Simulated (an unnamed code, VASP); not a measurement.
# Two plane-wave programs on Si2N

File INCAR:

```
SYSTEM = Si2N
ALGO = Normal ; EDIFF = 1E-7
ENCUT = 520 ; GGA = PE
ISIF = 2 ; ISMEAR = -1
LASPH = .TRUE. ; LCHARG = .FALSE.
LREAL = .FALSE. ; LWAVE = .FALSE.
NBANDS = 14 ; NELM = 100
PREC = Accurate ; SIGMA = 0.1
```

File KPOINTS:

```
k-points
0
G
  6 6 5
  0 0 0
```

Contents of POSCAR:

```
Si2N
1.0
    3.3986730000      0.0000000000      0.0000000000
   -1.6993370000      2.9433380000      0.0000000000
    0.0000000000      0.0000000000      3.5885750000
Si N
2 1
Direct
    0.3333000000      0.6667000000      0.5000000000
    0.6666000000      0.3333000000      0.5000000000
    0.0000000000      0.0000000000      0.0000000000
```

Input for the unnamed code:

```yaml
crystal:
  lattice:
    - [3.398673, 0.0, 0.0]
    - [-1.699337, 2.943338, 0.0]
    - [0.0, 0.0, 3.588575]
  atoms:
    - { symbol: Si, position: [0.3333, 0.6667, 0.5] }
    - { symbol: Si, position: [0.6666, 0.3333, 0.5] }
    - { symbol: "N", position: [0.0, 0.0, 0.0] }
  symmetry: { tolerance: 0.0003 }
kpoints:
  mp_grid: { grid: [6, 6, 5], shift: [0, 0, 0] }
magnetization:
  spin_polarized: false
scf:
  occupations: { method: fermi_dirac }
hamiltonian:
  pseudopotentials: { kind: paw }
  xc: pbe
basis:
  ecutwfc: 420
output:
  forces: true
  stress: true
  eigenvalues: true
accuracy: medium
```

The cell was built by a generator and needn't be a form met in nature.

Alike in both runs: task single point; functional PBE; k mesh 6 × 6 × 5; no spin polarisation.

```csv
,VASP,unnamed code
version,VASP 6.6.1,unnamed code
potentials or method,"VASP PAW PBE potentials, release 64 (Si, N)",PAW plane waves
plane-wave cutoff (eV),520,420
occupations,"fermi-dirac, width 0.1 eV",fermi-dirac
valence electrons in the cell,13,13
```

The unnamed code gave:

- gap on the k mesh at the Fermi level (eV): none
- rms of the force components (eV/Å): 0.000

Q: Estimate VASP's values.

A: gap on the k mesh at the Fermi level (eV): none; rms of the force components (eV/Å): 0.004.

Atom by atom the forces differ by 0.004 eV/Å (rms over components). A gap of «none» marks a metal or a gap that the smearing closes. The unnamed code warned: «structure_snapped_to_symmetry».

Run times:

|  | unnamed code | VASP |
| --- | --- | --- |
| wall time | 0.76 s | not given |
| run on | 1 thread | 1 core |
| processor | Arm Neoverse V1 | Intel Xeon Platinum 8488C (Sapphire Rapids) |
| launch command | `dft run input.yaml --threads 1 --pin off --max-ram 2560MiB --backend cpu --events-out ev --progress --plain --runs-dir out` | `mpirun -np 1 vasp_std > vasp.out` |

Each run was timed once on a shared host, so it is rough. A run may also have computed things that aren't shown. The unnamed code was a development build.
